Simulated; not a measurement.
# K3As: the cell at several levels of theory

The task here is to estimate one member of a computed series from the others.

The runs shown are made with an electronic-structure code. PAW datasets, plane waves, zero pressure. (Calculated; spin-unpolarised; the phase may be known or hypothetical.)

**The cell**

The symmetry is Fm-3m (No. 225, cubic); conventional cell a = 7.511 Å, 26.49 Å³ an atom. Near K stand 4 K at 3.25 Å and 4 As at 3.25 Å; near K stand 8 K at 3.25 Å; near As stand 8 K at 3.25 Å.

The structure in full:

```cif
data_structure
_symmetry_space_group_name_H-M 'Fm-3m'
_symmetry_Int_Tables_number 225
_cell_length_a 7.5113
_cell_length_b 7.5113
_cell_length_c 7.5113
_cell_angle_alpha 90.000
_cell_angle_beta 90.000
_cell_angle_gamma 90.000
_cell_volume 423.78
loop_
_atom_site_label
_atom_site_type_symbol
_atom_site_symmetry_multiplicity
_atom_site_Wyckoff_symbol
_atom_site_fract_x
_atom_site_fract_y
_atom_site_fract_z
_atom_site_occupancy
K1 K 8 c 0.25000 0.75000 0.75000 1
K2 K 4 b 0.50000 0.00000 0.00000 1
As1 As 4 a 0.00000 0.00000 0.00000 1
```

The first run:

input.yaml

```yaml
crystal:
  lattice:
    - [0.0, 3.7556404071, 3.7556404071]
    - [3.7556404071, 0.0, 3.7556404071]
    - [3.7556404071, 3.7556404071, 0.0]
  atoms:
    - { symbol: K, position: [0.25, 0.25, 0.25] }
    - { symbol: K, position: [0.75, 0.75, 0.75] }
    - { symbol: K, position: [0.5, 0.5, 0.5] }
    - { symbol: As, position: [0.0, 0.0, 0.0] }
kpoints:
  mp_grid: { grid: [6, 6, 6] }
hamiltonian:
  xc: pbe
scf:
  occupations: { method: fermi_dirac, width: 0.02 }
relax:
  f_tol: 0.005
  cell: {}
```

Started as:

```console
dft run input.yaml --threads 2 --pin off --max-ram 2211MiB --backend cpu --events-out ev --progress --plain --runs-dir out
```

Among the steps run: Relaxation with PBE; Relaxation with r2SCAN; Relaxation with PBEsol; LDA: cell and atoms; HSE06: cell and atoms.

One of the session's tables, all rows but one given; the rest of the session is left out.

| level | a (Å) | volume (Å³/atom) |
| --- | --- | --- |
| PBE | 8.197 | 34.423 |
| r2SCAN | 8.054 | 32.656 |
| PBEsol | ? | ? |
| LDA | 7.823 | 29.927 |
| HSE06 | 8.111 | 33.356 |

Q: Estimate the row for PBEsol from the others.

The run gave: a (Å): 8.025; volume (Å³/atom): 32.300. In the column «a (Å)» it lies between LDA (7.823) and r2SCAN (8.054).

What this shows: The first relaxation changed the volume by +30.0 % from the start. The volume runs from LDA (least) to PBE (most), a spread of 15.0 %, or 4.8 % in length if all axes shared it alike. The meshes differ: PBE 6×6×6, r2SCAN 6×6×6, PBEsol 6×6×6, LDA 6×6×6, HSE06 4×4×4.

Wall-clock times with 4 atoms in the input: PBEsol relaxation, 6.5 s; LDA relaxation, 7.9 s; PBE relaxation, 9.7 s; r2SCAN relaxation, 16 s; HSE06 relaxation, 94 s. They ran on 2 threads of Arm Neoverse V1. Each time covers all that its run computed. The hosts were shared, so the times are rough. The program was a development build.
